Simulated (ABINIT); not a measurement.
Crystal: Al2Cl.

```
Al Cl
1.0
     0.00000    2.96262    2.96262
     2.96262    0.00000    2.96262
     2.96262    2.96262    0.00000
Al Cl
2 1
Direct
  0.25000 0.25000 0.25000
  0.75000 0.75000 0.75000
  0.00000 0.00000 0.00000
```

The cell was built by a generator and needn't be a form met in nature.

Base run:

* Program: ABINIT 10.8.3 (patched build)
* Functional: PBEsol
* Potentials or basis: PseudoDojo NC SR PBEsol v0.4.1 standard
* Cutoff: 789 eV
* k mesh: 6 × 6 × 6, with 4 shifts
* Occupations: fermi-dirac, width 0.05 eV
* Spin: no spin polarisation

Its results: pressure 17.1 GPa.

Problem. The run is repeated on the same cell with these changes: k mesh from 6 × 6 × 6, with 4 shifts to 6 × 6 × 6. What comes out?

Solution. Pressure 17.7 GPa.

Caveats: so large a pressure means that the cell lies far from this level's equilibrium, or that cutoff or potentials fall short; an odd number of electrons without spin polarisation forces a metal (some runs); a magnetic or distorted state may lie lower (some runs).

Cost: of two timed runs behind this (inputs of 3 atoms), the shorter needed 14 s of wall time and the longer 1.8 min, on one thread of Arm Neoverse V1. Of these: PBEsol single point, 14 s. The hosts were shared, so the times are rough.
